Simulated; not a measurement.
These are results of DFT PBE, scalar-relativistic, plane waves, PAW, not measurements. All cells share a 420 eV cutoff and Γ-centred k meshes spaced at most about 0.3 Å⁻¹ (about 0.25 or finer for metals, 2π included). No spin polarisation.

Temperature and zero-point effects are left out.

Compare these two cells of La₆YO, each relaxed at this level.

A.

```
La Y O
1.0
     4.97981    2.87510    3.03378
    -4.97981    2.87510    3.03378
     0.00000   -5.75019    3.03378
La Y O
6 1 1
Direct
  0.56423 0.15452 0.29602
  0.15452 0.29602 0.56423
  0.70398 0.43577 0.84548
  0.84548 0.70398 0.43577
  0.43577 0.84548 0.70398
  0.29602 0.56423 0.15452
  0.00000 0.00000 0.00000
  0.50000 0.50000 0.50000
```

B.

```
La Y O
1.0
     1.86531    1.07693   21.48623
    -1.86531    1.07693   21.48623
     0.00000   -2.15387   21.48623
La Y O
6 1 1
Direct
  0.28731 0.28731 0.28731
  0.57412 0.57412 0.57412
  0.71269 0.71269 0.71269
  0.42588 0.42588 0.42588
  0.85509 0.85509 0.85509
  0.14491 0.14491 0.14491
  0.00000 0.00000 0.00000
  0.50000 0.50000 0.50000
```

Problem. Which would you expect to be lower, and how large is the difference?

Solution. A is lower, by 17 meV/atom. A has space group R-3 (No. 148), 32.6 Å³/atom and no gap on its mesh; B has space group R-3m (No. 166), 32.4 Å³/atom and no gap. In A, La is surrounded by 1 O at 2.54 Å, 10 La at 3.59–3.90 Å and 2 Y at 3.71–3.87 Å; Y is surrounded by 12 La at 3.71–3.87 Å; O is surrounded by 6 La at 2.54 Å. In B, La on its first site has 3 Y at 3.67 Å and 9 La at 3.69–3.73 Å; Y has 6 La at 3.67 Å and 6 Y at 3.73 Å; O is surrounded by 6 La at 2.57 Å; 2 more sites not described. Both come from invented guesses.

For metals, differences of a few meV/atom aren't resolved. A magnetic state wasn't ruled out in cells without spin, among them R-3, R-3m. Cells relaxed within their symmetry can be saddle points.
